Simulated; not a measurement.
# Migration: Li started in the widest void in zincblende SiC, 65 atoms, charge +1

All numbers below come from DFT, PBEsol, PAW, plane waves.

Command:

```sh
dft run in.yaml --threads 8 --pin off --max-ram 118750MiB --runs-dir r --events-out ev --progress --plain --backend cuda --devices 0,
```

The input less its lattice and atoms:

```yaml
crystal:
  symmetry: { detect: false }
kpoints:
  mp_grid: { grid: [1, 1, 1], shift: [0.25, 0.25, 0.25] }
hamiltonian:
  xc: pbesol
total_charge: 1
scf:
  occupations: { method: fermi_dirac, width: 0.01 }
neb:
  images: 5
  f_tol: 0.06
  max_iterations: 90
  relax_end_points: true
```

First end, relaxed:

```xyz
65
Lattice="8.7137 0.0000 0.0000 0.0000 8.7137 0.0000 0.0000 0.0000 8.7137" Properties=species:S:1:pos:R:3 pbc="T T T"
Si    0.0022    8.7132    0.0036
Si    0.0015    8.7125    4.3549
Si    0.0027    4.3562    0.0132
Si    0.0020    4.3556    4.3456
Si    4.3588    8.7137    0.0132
Si    4.3582    8.7130    4.3456
Si    4.3597    4.3570    0.0843
Si    4.3574    4.3548    4.2770
Si    2.1767    2.1741    0.0043
Si    2.1741    2.1714    4.3515
Si    2.1748    6.5398    0.0061
Si    2.1767    6.5379    4.3541
Si    6.5424    2.1722    0.0061
Si    6.5406    2.1741    4.3541
Si    6.5418    6.5391    0.0055
Si    6.5424    6.5397    4.3522
Si    2.1775    8.7125    2.1789
Si    2.1682    8.7130    6.5356
Si    2.1682    4.3556    2.1794
Si    2.0996    4.3548    6.5349
Si    6.5399    8.7132    2.1796
Si    6.5495    0.0000    6.5362
Si    6.5495    4.3562    2.1801
Si    6.6206    4.3570    6.5371
Si    0.0015    2.1748    2.1789
Si    0.0020    2.1655    6.5356
Si    0.0022    6.5372    2.1796
Si    0.0026    6.5468    6.5362
Si    4.3582    2.1656    2.1794
Si    4.3574    2.0969    6.5349
Si    4.3588    6.5468    2.1801
Si    4.3597    6.6179    6.5371
C     1.0927    1.0900    1.0924
C     1.0925    1.0898    5.4485
C     1.0937    5.4477    1.0918
C     1.0786    5.4554    5.4403
C     5.4503    1.0911    1.0918
C     5.4581    1.0759    5.4403
C     5.4595    5.4568    1.1072
C     5.4506    5.4480    5.4470
C     3.2627    3.2600    1.1070
C     3.2672    3.2645    5.4446
C     3.2716    7.6254    1.0918
C     3.2627    7.6407    5.4401
C     7.6281    3.2690    1.0918
C     7.6433    3.2600    5.4401
C     7.6292    7.6265    1.0929
C     7.6280    7.6254    5.4490
C     3.2711    1.0899    3.2699
C     3.2628    1.0759    7.6355
C     3.2628    5.4555    3.2560
C     3.2696    5.4480    7.6281
C     7.6287    1.0900    3.2701
C     7.6281    1.0911    7.6278
C     7.6281    5.4477    3.2711
C     7.6435    5.4568    7.6369
C     1.0925    3.2684    3.2699
C     1.0786    3.2602    7.6355
C     1.0926    7.6260    3.2701
C     1.0937    7.6254    7.6278
C     5.4581    3.2602    3.2560
C     5.4506    3.2669    7.6280
C     5.4503    7.6255    3.2711
C     5.4595    7.6408    7.6369
Li    4.3633    4.3606    6.5407
```

The last end differs by the jump below and was relaxed too.

Atom 65 (Li) jumps. The converged band:

```tsv
image	path length (Å)	energy (eV)	x of the mover (Å)	y (Å)	z (Å)
0	0.00	0.000	4.363	4.361	6.541
1	0.30	0.292	4.506	4.215	6.395
2	0.60	1.011	4.670	4.050	6.230
3	0.89	1.699	4.839	3.881	6.061
4	1.19	1.961	5.009	3.712	5.892
5	1.60	1.648	5.240	3.482	5.662
6	2.01	1.357	5.450	3.270	5.450
```

Highest image (4):

```xyz
65
Lattice="8.7137 0.0000 0.0000 0.0000 8.7137 0.0000 0.0000 0.0000 8.7137" Properties=species:S:1:pos:R:3 pbc="T T T"
Si    0.0033    8.7123    0.0055
Si    8.7094    0.0046    4.3576
Si    0.0288    4.3520    0.0216
Si    0.0119    4.3605    4.3470
Si    4.3623    8.6879    0.0207
Si    4.3537    8.7024    4.3463
Si    4.3646    4.3505    0.0019
Si    4.2882    4.4229    4.1864
Si    2.1611    2.1745    0.0203
Si    2.1752    2.1642    4.3443
Si    2.1880    6.5277    8.7078
Si    2.1611    6.5539    4.3546
Si    6.5495    2.1646    0.0053
Si    6.5313    2.1831    4.3631
Si    6.5404    6.5555    0.0218
Si    6.5495    6.5389    4.3447
Si    2.1749    8.7113    2.1776
Si    2.1607    8.6877    6.5309
Si    2.1607    4.3509    2.1541
Si    2.1799    4.3502    6.5302
Si    6.5371    0.0051    2.1851
Si    6.5478    8.7030    6.5407
Si    6.5478    4.3606    2.1694
Si    6.7130    4.4290    6.6091
Si    8.7094    2.1776    2.1847
Si    0.0119    2.1670    6.5406
Si    0.0033    6.5391    2.1786
Si    0.0288    6.5552    6.5320
Si    4.3537    2.1662    2.1688
Si    4.2882    2.0063    6.6030
Si    4.3623    6.5544    2.1543
Si    4.3646    6.5355    6.5305
C     1.0822    1.0893    1.1025
C     1.0954    1.0854    5.4482
C     1.0968    5.4535    1.0898
C     1.0979    5.4472    5.4452
C     5.4507    1.0859    1.0894
C     5.4399    1.0763    5.4570
C     5.4538    5.4476    1.0878
C     5.4668    5.4506    5.4304
C     3.2710    3.2654    1.0875
C     3.2663    3.2495    5.4296
C     3.2653    7.6228    1.0891
C     3.2710    7.6212    5.4455
C     7.6332    3.2684    1.0889
C     7.6422    3.2782    5.4583
C     7.6308    7.6368    1.1031
C     7.6332    7.6225    5.4485
C     3.2721    1.0838    3.2638
C     3.2210    1.0311    7.6775
C     3.2210    5.4974    3.2112
C     3.2819    5.4368    7.6169
C     7.6163    1.1024    3.2825
C     7.6343    1.0843    7.6254
C     7.6343    5.4454    3.2644
C     7.6906    5.5008    7.6808
C     1.0954    3.2682    3.2654
C     1.0979    3.2651    7.6272
C     1.0822    7.6362    3.2693
C     1.0968    7.6235    7.6336
C     5.4399    3.2770    3.2563
C     5.4668    3.2503    7.6307
C     5.4507    7.6230    3.2660
C     5.4538    7.6215    7.6277
Li    5.0093    3.7118    5.8918
```

(1) What are the barriers forward and back?

Time: 22 s of wall time on one NVIDIA GB300 with 8 processor threads, on a host shared with other runs; peak host memory 2.1 GiB.

Results:

(1) 1.961 eV forward and 0.604 eV back, at the single k point (¼, ¼, ¼) without its symmetry partners and without charge corrections. The two differ because the ends are different sites or relaxed into different distortions; from the lower end the barrier is the larger one. The one k point singles out an axis, so the ends can be distorted along it and jumps that symmetry makes equal can differ. The highest image climbed; that it is a first-order saddle isn't proved.
